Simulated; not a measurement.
A crystal relaxed with r2SCAN in a PAW code has space group P3m1 (No. 156) and a = 4.052 Å, c = 5.543 Å.

```
atom  site       x       y       z
  Xx    1b  0.3333  0.6667  0.9768
  La    1c  0.6667  0.3333  0.4649
   N    1b  0.3333  0.6667  0.3834
   N    1c  0.6667  0.3333  0.9250
```

With r2SCAN the valence top lies at H and the conduction bottom at Γ, 2.16 eV higher; the smallest vertical gap, at Γ, is 2.29 eV. With HSE06 the valence top lies at H and the conduction bottom at Γ, 2.81 eV higher; the smallest vertical gap, at Γ, is 2.97 eV. Meshes: r2SCAN 12×12×6, HSE06 6×6×4. r2SCAN's ε∞ is 6.3 in all directions.

Q: Which element is Xx?
A. Lu
B. Y
C. Sc

A: B. Xx is Y: LaYN2, ordered on the wurtzite lattice (P3m1) with 4 atoms a cell. Y is surrounded by 4 N at 2.25–2.36 Å; La is surrounded by 4 N at 2.38–2.55 Å; N is surrounded by 1 Y at 2.25 Å and 3 La at 2.38 Å; N is surrounded by 3 Y at 2.36 Å and 1 La at 2.55 Å.

These are computed values for a spin-unpolarised cell that may be hypothetical; none is a measurement.

Spin-orbit coupling is left out.

The meshes of the hybrids are coarse, so their gaps aren't converged to the digits shown.

Cost: 7 timed runs behind this (inputs of 4 atoms) needed 3.9 to 67 s of wall time each (median 14 s), on 2 threads of AMD EPYC 9R45 (Zen 5). Of these: r2SCAN single point, 8.7 s; r2SCAN relaxation, 14 s; HSE06 single point, 66 s. This isn't a like-for-like benchmark. The hosts were shared with other jobs. The program was a development build.
